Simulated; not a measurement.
**ZrSi2-type ThGe2**

Method: PBE, scalar-relativistic; no spin polarisation; PAW, 420 eV, Γ-centred 8×8×8 mesh, 0.05 eV Gaussian smearing; PAW files: the program's generated set soft_2.

```cif
data_structure
_symmetry_space_group_name_H-M 'P 1'
_symmetry_Int_Tables_number 1
_cell_length_a 8.7068
_cell_length_b 8.7068
_cell_length_c 4.0289
_cell_angle_alpha 90.000
_cell_angle_beta 90.000
_cell_angle_gamma 152.245
_cell_volume 142.24
loop_
_atom_site_label
_atom_site_type_symbol
_atom_site_fract_x
_atom_site_fract_y
_atom_site_fract_z
_atom_site_occupancy
Th1 Th 0.60764 0.39236 0.25000 1
Th2 Th 0.39236 0.60764 0.75000 1
Ge1 Ge 0.95150 0.04850 0.25000 1
Ge2 Ge 0.04850 0.95150 0.75000 1
Ge3 Ge 0.24897 0.75103 0.25000 1
Ge4 Ge 0.75103 0.24897 0.75000 1
```

This is a trial structure made by placing the elements on a prototype's sites, so it needn't be the stable form.

The cell above was scaled in volume, and shape and atoms were relaxed at each volume within its symmetry. Energies are counted from the cell above.

```
V (Å³/atom)  ΔE (meV/atom)  P from the stress (GPa)
     22.402          22.03                     5.72
     22.758          11.29                     3.98
     23.232           2.69                     1.87
     23.706           0.00                    -0.03
     24.180           2.63                    -1.73
     24.654          10.04                    -3.25
     25.365          29.06                    -5.26
     26.076          56.29                    -6.96
```

Do the energies and the pressures agree? Compare −ΔE/ΔV between neighbouring points (1 meV/Å³ = 0.1602 GPa) with the mean of their pressures.

```tsv
interval (Å³/atom)	−ΔE/ΔV (GPa)	mean P (GPa)
22.40 to 22.76	4.8	4.8
22.76 to 23.23	2.9	2.9
23.23 to 23.71	0.9	0.9
23.71 to 24.18	-0.9	-0.9
24.18 to 24.65	-2.5	-2.5
24.65 to 25.37	-4.3	-4.3
25.37 to 26.08	-6.1	-6.1
```
They differ by 0.03 GPa at most.

What do the two routes give for V0, B0 and B0′?

A third-order Birch–Murnaghan fit of the energies: V0 = 23.70 Å³/atom, B0 = 90 GPa, B0′ = 4.4. A polynomial of P in ln V, with B = −dP/d ln V at P = 0: V0 = 23.70 Å³/atom, B0 = 90 GPa, B0′ = 4.4.

B0·V0 = 89.8 GPa × 23.70 Å³ = 13.29 eV/atom sets the scale: near the minimum ΔE ≈ ½ B0 V0 x², with x = V/V0 − 1, and a pressure of 0.9 GPa squeezes the volume by about 1 %. At the ends of the curve: x = −5.5 % predicts 19.9 meV/atom and the run gives 22.0; x = +10.0 % predicts 66.8 meV/atom and the run gives 56.3. The lopsidedness is anharmonic: atoms resist being pushed together more than being pulled apart.

These numbers lack spin–orbit coupling. The run is a metal.

Wall-clock times with 6 atoms in the input, where recorded: PBE fixed-volume relaxation (7 runs), 66 to 79 s each; PBE single point, 85 s. They ran on 4 threads of Intel Xeon Platinum 8175M (Skylake/Cascade Lake). Launch command: `dft run input.yaml --threads 4 --pin off --max-ram 6144MiB --backend cpu --events-out ev --progress --plain --runs-dir out`. Each time covers all that its run computed. The hosts were shared, and the program was a development build.
